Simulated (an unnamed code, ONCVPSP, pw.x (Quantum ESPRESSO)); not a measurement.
# Equation-of-state test of one ONCV potential (copper (Cu))

```
Element                 : Cu
Generator               : ONCVPSP 4.0.1.1 (patched build)
Type                    : optimised norm-conserving Vanderbilt (ONCV)
Functional              : LDA (Perdew-Wang 92)
Relativity              : scalar-relativistic
Frozen core             : [Ar]
Valence charge          : 11
Reference configuration : 3d10 4s0.75 4p0.25
Partial waves           : 4s: rc 2.40 bohr, ncon 3, nbas 7, qcut 3.2 1/bohr, 2 projectors, debl 1.9 Ha; 4p: rc 2.90 bohr, ncon 3, nbas 7, qcut 3.2 1/bohr, 2 projectors, debl 1.9 Ha; 3d: rc 1.25 bohr, ncon 3, nbas 7, qcut 11.2 1/bohr, 2 projectors, debl 3.9 Ha
Local potential         : polynomial inside 1.04 bohr (lpopt 4, dvloc0 3 Ha)
Core correction         : Teter function, fcfact 4.25, rcfact 1.55
```

Crystal test: bcc Cu in pw.x 7.5, no spin, 16³ k-points, Fermi–Dirac smearing 0.01 Ry, cutoffs 140/560 Ry. The reference is all-electron LAPW (unnamed code) with the same functional, mesh and smearing; V0 and B0 come from Birch–Murnaghan fits to the pressures at five volumes. Errors are pseudo minus all-electron; Δ is the rms difference of the E(V) curves that follow from these fits, minima aligned, over ±6 % about the mean V0. Mesh and smearing are coarse, so the numbers serve the comparison and aren't converged zero-temperature values; the lattice is a test structure that the element need not adopt.

All-electron: a0 = 2.796 Å (V0 = 10.93 Å³/atom), B0 = 186.3 GPa.

Question: How far does the potential miss the all-electron equation of state?

Answer: mean pressure error (GPa): +0.81; a0 (Å): 2.800; a0 error (%): +0.15; B0 error (%): +0.0; Δ (meV/atom): 1.9. The largest radius (2.90 bohr) exceeds half the bond length (2.29 bohr), so the spheres overlap, which is one possible source of error among others. Atomic configuration tests: 2 of 4 tests not solved or not reliable.

```json
{"V (Å³/atom)": "10.393", "P all-electron (GPa)": "10.69", "P pseudo (GPa)": "11.70"}
{"V (Å³/atom)": "10.666", "P all-electron (GPa)": "4.87", "P pseudo (GPa)": "5.79"}
{"V (Å³/atom)": "10.940", "P all-electron (GPa)": "-0.14", "P pseudo (GPa)": "0.68"}
{"V (Å³/atom)": "11.213", "P all-electron (GPa)": "-4.45", "P pseudo (GPa)": "-3.75"}
{"V (Å³/atom)": "11.487", "P all-electron (GPa)": "-8.15", "P pseudo (GPa)": "-7.54"}
```

Question: At the middle volume, how do free energy and pressure move when the wave cutoff is lowered (ecutrho kept at four times it)?

Answer:

```
cutoff (Ry)  shift of F (meV/atom)  shift of P (GPa)
         63               +42136.6          -1877.30
         84                +6617.5           -582.31
        112                 +110.3            -24.49
```

The run at the middle volume (145 k-points, 12 iterations) took about 25 s on one core of a shared host (AMD EPYC 9R45 96-Core Processor, 96 threads, 376 GiB, load 41).
